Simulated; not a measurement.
Method: DFT PBE, scalar-relativistic, plane waves, PAW. Cutoff 420 eV, Γ-centred 12×12×6 mesh (6-atom cell), Gaussian smearing of 0.10 eV, collinear spin.

Formation energies are uncorrected and count from the elements' standard states at the same level.

Problem. Find a candidate hexagonal metal that holds Ti and 2 more elements, with a formation energy near −1.22 eV/atom and about 11 Å³ per atom, in a cell of 6 atoms. Its symmetry should be P-6m2 (No. 187).

Solution. Ta₂TiN₃, space group P-6m2 (No. 187). Around Ti lie 6 N at 2.19 Å, 2 Ta at 2.79 Å and 6 Ti at 2.94 Å; Ta is surrounded by 6 N at 2.20–2.23 Å, 1 Ti at 2.79 Å and 7 Ta at 2.90–2.94 Å; N on a site of symmetry 3m is surrounded by 3 Ti at 2.19 Å and 3 Ta at 2.20 Å; around N on a site of symmetry -6m2 lie 6 Ta at 2.23 Å.

```yaml
crystal:
  lattice:
    - [2.93973, 0.00000, 0.00000]
    - [-1.46986, 2.54588, 0.00000]
    - [0.00000, 0.00000, 8.48359]
  atoms:
    - { symbol: Ti, position: [0.33333, 0.66667, 0.00000] }
    - { symbol: Ta, position: [0.33333, 0.66667, 0.32882] }
    - { symbol: Ta, position: [0.33333, 0.66667, 0.67118] }
    - { symbol: N, position: [0.00000, 0.00000, 0.83639] }
    - { symbol: N, position: [0.00000, 0.00000, 0.16361] }
    - { symbol: N, position: [0.00000, 0.00000, 0.50000] }
```

- Volume per atom: 10.58 Å³
- Density: 11.82 g/cm³
- Formation energy: −1.22 eV/atom
- Gap on the 12×12×6 mesh of the 6-atom cell: 0 eV (a metal)
- Net moment per atom: 0.00 μB
- Moment by site: all under 0.1 μB

It was reached by relaxing an invented guess, and it needn't be the stable form of this composition. Other answers may fit too; this one was computed.

Spin–orbit coupling, which can matter for Ta, is left out. Symmetry constrained the relaxation, so the result can be a saddle point. Another cell of Ta2TiN3 relaxed alike but without spin, in P-62m, lies 34 meV/atom lower, so this cell isn't the stable form at this level. Site moments count only spheres around the atoms; the net moment includes the space between them.

Wall-clock times with 6 atoms in the input, where recorded: PBE single point, 5 s; PBE cell relaxation (3 runs), 31 s to 1.8 min each. They ran on one thread of Intel Xeon 6975P-C (Granite Rapids). Launch command: `dft run input.yaml --threads 1 --pin off --max-ram 2560MiB --backend cpu --events-out ev --progress --plain --runs-dir out`. The times give a sense of scale, and aren't a controlled comparison. The hosts were shared with other jobs. The program was a development build.
